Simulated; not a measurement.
The calculation used an electronic-structure code, DFT PBE, scalar-relativistic, plane waves, PAW. Settings: cutoff 420 eV, Γ-centred meshes spaced at most about 0.3 Å⁻¹ (2π included), Gaussian smearing. No spin polarisation.

All energies are static (0 K, no zero-point motion).

Compare these two cells of Sn3GeO4, each relaxed at this level.

A.

```cif
data_structure
_symmetry_space_group_name_H-M 'I4mm'
_symmetry_Int_Tables_number 107
_cell_length_a 5.3824
_cell_length_b 5.3824
_cell_length_c 9.9589
_cell_angle_alpha 90.000
_cell_angle_beta 90.000
_cell_angle_gamma 90.000
_cell_volume 288.51
loop_
_atom_site_label
_atom_site_type_symbol
_atom_site_symmetry_multiplicity
_atom_site_Wyckoff_symbol
_atom_site_fract_x
_atom_site_fract_y
_atom_site_fract_z
_atom_site_occupancy
Sn1 Sn 2 a 0.50000 0.50000 0.12854 1
Sn2 Sn 4 b 0.50000 0.00000 0.36623 1
Ge1 Ge 2 a 0.00000 0.00000 0.14965 1
O1 O 8 c 0.75478 0.75478 0.24734 1
```

B.

```cif
data_structure
_symmetry_space_group_name_H-M 'Cm'
_symmetry_Int_Tables_number 8
_cell_length_a 7.9330
_cell_length_b 7.4263
_cell_length_c 6.4359
_cell_angle_alpha 90.000
_cell_angle_beta 127.382
_cell_angle_gamma 90.000
_cell_volume 301.28
loop_
_atom_site_label
_atom_site_type_symbol
_atom_site_symmetry_multiplicity
_atom_site_Wyckoff_symbol
_atom_site_fract_x
_atom_site_fract_y
_atom_site_fract_z
_atom_site_occupancy
Sn1 Sn 2 a 0.62900 0.00000 0.25916 1
Sn2 Sn 4 b 0.11138 0.74631 0.72719 1
Ge1 Ge 2 a 0.60693 0.50000 0.28893 1
O1 O 4 b 0.75414 0.28735 0.49956 1
O2 O 2 a 0.56208 0.00000 0.52799 1
O3 O 2 a 0.97159 0.00000 0.47060 1
```

Problem. Which form is favoured at zero pressure, and by what margin per atom?

Solution. B is lower, by 9 meV/atom. A has space group I4mm (No. 107), 18.0 Å³/atom and a gap of 0.74 eV on its mesh; B has space group Cm (No. 8), 18.8 Å³/atom and a gap of 0.52 eV. Counting O atoms around Ge and Sn (those within 1.25 times the shortest such distance or 1.15 times the sum of covalent radii, 1.27 where that leaves under three; a plus sign parts nearer from farther groups; a slash parts the counts of unlike sites), A has Sn 4, Ge 4 and B has Sn 2+2/4, Ge 3. In A, Sn on a site of symmetry 4mm has 4 O at 2.27 Å; Ge is surrounded by 4 O at 2.10 Å; O is surrounded by 1 Ge at 2.10 Å, 3 Sn at 2.24–2.27 Å and 4 O at 2.64–2.74 Å; 1 more site not described. In B, Sn on a site of symmetry m is surrounded by 2 O at 2.10–2.18 Å and 2 O at 2.46 Å; Ge is surrounded by 3 O at 1.94–2.01 Å; around O on a site of symmetry 1 lie 1 Ge at 1.94 Å and 3 Sn at 2.28–2.46 Å; 3 more sites not described. Origin: A, invented; B, invented, then shaken at random and relaxed again. Shaken at random and relaxed again, A falls into B, 9 meV/atom lower, so it is a saddle point or a shallow minimum. The lowest form computed isn't among them: it has space group P1 (No. 1), 20.7 Å³/atom and lies 26 meV/atom below the best shown.

No dispersion correction is applied, so the spacing and binding between layers, chains or molecules are poorly described (I4mm, Cm), and this can change margins and order among such cells. Kohn–Sham gaps at this level usually fall short of measured ones. Cells without such a test can be saddle points. Some structure types and database cells were kept out of the candidates from the start, so a known form may be missing.
